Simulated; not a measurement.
A generator proposed this cell of Al3NiPt2.

```cif
data_structure
_symmetry_space_group_name_H-M 'P4/mmm'
_symmetry_Int_Tables_number 123
_cell_length_a 3.0970
_cell_length_b 3.0970
_cell_length_c 9.2909
_cell_angle_alpha 90.000
_cell_angle_beta 90.000
_cell_angle_gamma 90.000
_cell_volume 89.11
loop_
_atom_site_label
_atom_site_type_symbol
_atom_site_symmetry_multiplicity
_atom_site_Wyckoff_symbol
_atom_site_fract_x
_atom_site_fract_y
_atom_site_fract_z
_atom_site_occupancy
Al1 Al 2 h 0.50000 0.50000 0.83333 1
Al2 Al 1 d 0.50000 0.50000 0.50000 1
Ni1 Ni 1 a 0.00000 0.00000 0.00000 1
Pt1 Pt 2 g 0.00000 0.00000 0.66667 1
```

Theory: DFT PBE, scalar-relativistic, plane waves, PAW. Settings: cutoff 420 eV, Γ-centred mesh 6×6×2 on the computed 6-atom cell, Gaussian smearing of 0.10 eV; collinear spin from starting moments 0.0 0.0 0.0 2.0 0.0 0.0 μB.

Energies over the elements count from the elements' standard structures at the same level, with no fitted energy shifts.

**Question.** What does a single point on this coarse mesh give?

**Answer.** The pressure is -8.2 GPa (the mean over three directions, positive in compression), the largest force is 0.90 eV/Å, and the energy is −0.76 eV/atom against the elements. The shortest distance is 2.68 Å.

**Question.** How much does it gain on relaxing, and where does it end?

**Answer.** Relaxing gains under 0.1 eV/atom (the start's value is from the coarse mesh, so the gain is rough) in 13 ionic steps and ends at −0.83 eV/atom on the finer mesh. The symmetry stays P4/mmm (No. 123). The volume per atom shrinks by 6.5 %, from 14.9 to 13.9 Å³. The shortest distance goes from 2.68 Å (Al–Ni and Al–Pt) to 2.54 Å (Al–Ni). Conventional cell: a = 3.022 Å, c = 9.126 Å. Around Al on a site of symmetry 4mm lie 4 Ni at 2.54 Å, 4 Pt at 2.67 Å, 1 Al at 2.75 Å, 4 Al at 3.02 Å and 1 Al at 3.19 Å; Ni has 8 Al at 2.54 Å, 2 Pt at 2.97 Å and 4 Ni at 3.02 Å; Pt has 8 Al at 2.67 Å, 1 Ni at 2.97 Å and 5 Pt at 3.02–3.19 Å; 1 more site not described.

The last run used a 12×12×4 mesh (in the run's order of axes) for its 6-atom cell and Gaussian smearing of 0.10 eV. These runs have no spin–orbit coupling, which can matter for Pt. Trial moments died out on the coarse mesh, so the last step has no spin; another magnetic start might hold. The relaxation can't lower the symmetry of the start. Symmetry constrained the relaxation, so the result can be a saddle point.

Wall time of the runs with 6 atoms in the input, where recorded: PBE single point, 5.6 s; PBE cell relaxation (2 runs), 18 to 35 s each. They ran on one thread of AMD EPYC 9R45 (Zen 5). Launch command: `dft run input.yaml --threads 1 --pin off --max-ram 2560MiB --backend cpu --events-out ev --progress --plain --runs-dir out`. The times give a sense of scale, and aren't a controlled comparison. The hosts were shared, and the program was a development build.
